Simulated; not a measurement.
**Two states of CuF$_{2}$**

```
CELL_PARAMETERS angstrom
3.44637 -0.01510 -0.01418
-0.02084 4.67982 0.04772
0.54123 0.04549 4.73509
ATOMIC_POSITIONS crystal
Cu 0.98837 0.00203 0.00288
Cu 0.47450 0.52673 0.50982
F 0.94591 0.31328 0.27848
F 0.55375 0.80007 0.19153
F 0.04673 0.72018 0.70907
F 0.47678 0.21223 0.78721
```

The numbers come from plane-wave PAW DFT: r2SCAN, 500 eV, 5×4×4 (shifted by 0.5, 0.5, 0.5 steps) k points, fermi-dirac occupations (width 0.1 eV). Nothing was relaxed.

State A: Cu1 up, Cu2 down (collinear spin). State B: Cu1 up, Cu2 up (collinear spin).

Question: Which state is lower, and how do they differ?

Answer: State A is lower by 6.4 meV an atom at zero smearing.

| state | free energy (meV/atom) | largest moment in a small sphere (μB) | net moment (μB/cell) | gap on mesh (eV) | pressure (GPa) | largest force (eV/Å) |
| --- | --- | --- | --- | --- | --- | --- |
| A | 0.0 | 0.74 | 0.00 | 1.03 | -9.4 | 1.30 |
| B | 6.2 | 0.79 | 2.00 | 0.80 | -9.1 | 1.30 |

Origin: a strained cell with displaced atoms, so it need not be a known compound. Caveats: an odd or shifted mesh can miss the band edges, so this level's true gap may be smaller.

Run times: of two timed runs behind this (inputs of 6 atoms), the shorter took 99 s of wall time and the longer 2.8 min, on one thread (processor not recorded). The program was a development build.
